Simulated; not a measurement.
Trial structure of Zr2CuSi2, not yet relaxed:

```
CELL_PARAMETERS angstrom
-1.92544 1.92544 4.85252
1.92544 -1.92544 4.85252
1.92544 1.92544 -4.85252
ATOMIC_POSITIONS crystal
Zr 0.75000 0.25000 0.50000
Zr 0.25000 0.75000 0.50000
Si 0.62984 0.62984 0.00000
Si 0.37016 0.37016 0.00000
Cu 0.00000 0.00000 0.00000
```

All numbers below come from an electronic-structure code, DFT PBE, scalar-relativistic, plane waves, PAW. Cutoff 420 eV; k points 6×6×6 on the computed 5-atom cell (Γ-centred); Gaussian smearing, width 0.10 eV; no spin polarisation.

The zero of energy is the elements' standard structures at the same level; no fitted shifts are applied.

Question: Estimate its pressure, forces and energy as it stands.

Answer: The pressure is 77.4 GPa (the mean over three directions, positive in compression), the largest force is 10.39 eV/Å, and the energy is +1.79 eV/atom against the elements. The shortest distance is 2.25 Å.

Question: How much does it gain on relaxing, and where does it end?

Answer: Relaxing gains about 1.6 eV/atom (the start's value is from the coarse mesh, so the gain is rough) in 14 ionic steps and ends at +0.18 eV/atom on the finer mesh. The symmetry stays I4/mmm (No. 139). The end has the ThCr2Si2 type. The volume per atom grows by 45.3 %, from 14.4 to 20.9 Å³. The shortest distance goes from 2.25 Å (Zr–Si) to 2.26 Å (Si–Si). Conventional cell: a = 4.451 Å, c = 10.554 Å. Around Zr lie 4 Si at 2.69 Å, 4 Zr at 3.15 Å and 4 Cu at 3.45 Å; Si is surrounded by 1 Si at 2.26 Å, 4 Zr at 2.69 Å and 4 Cu at 3.34 Å; Cu is surrounded by 8 Si at 3.34 Å, 8 Zr at 3.45 Å and 2 Si at 4.15 Å.

The last run used a 12×12×12 mesh for its 5-atom cell and Gaussian smearing of 0.10 eV. The relaxation can't lower the symmetry of the start. A structure relaxed within its symmetry needn't be a true minimum. Another cell of Zr2CuSi2 relaxed alike, in P-3m1, lies 0.47 eV/atom lower, so this cell isn't the stable form at this level.

Wall times with 5 atoms in the input, where recorded: PBE single point (2 runs), 9.1 to 42 s each; PBE cell relaxation (3 runs), 97 s to 3.8 min each. They ran on one thread of Arm Neoverse N1. Launch command: `dft run input.yaml --threads 1 --pin off --max-ram 2560MiB --backend cpu --events-out ev --progress --plain --runs-dir out`. Each time covers all that its run computed. The hosts were shared with other jobs. The program was a development build.
